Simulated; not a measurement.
## Relaxing SbRh in the rocksalt type

First guess:

```xyz
2
Lattice="0.0000 2.6952 2.6952 2.6952 0.0000 2.6952 2.6952 2.6952 0.0000" Properties=species:S:1:pos:R:3 pbc="T T T"
Rh    0.0000    0.0000    0.0000
Sb    2.6952    2.6952    2.6952
```

Level of theory: DFT, PBE, PAW with the program's default frozen-core files, scalar-relativistic.

Cell and atoms relax within the symmetry of the start on a 12×12×12 k mesh with 0.08 eV Fermi–Dirac smearing.

The start is built from a prototype, known or not as a phase of this compound; the cutoff is 420 eV.

No spin–orbit coupling, which matters for the heavy atoms here.

Problem. What is the pressure of the first guess?

Solution. 2.42 GPa.

Problem. What does it relax to?

Solution. a = 5.424 Å, b = 5.424 Å, c = 5.424 Å, α = 90.00°, β = 90.00°, γ = 90.00° (conventional cell), 19.95 Å³ per atom:
Space group Fm-3m (No. 225). a = 5.424 Å, b = 5.424 Å, c = 5.424 Å, α = 90.00°, β = 90.00°, γ = 90.00°
```
atom  site  symmetry       x       y       z
  Rh    4a      m-3m  0.0000  0.0000  0.0000
  Sb    4b      m-3m  0.5000  0.0000  0.0000
```

Problem. How much energy does the relaxation release?

Solution. 3 meV/atom.

Time and hardware: the run behind this (2 atoms in its input) took 4.6 s of wall time on one thread (processor not recorded). The program was a development build.
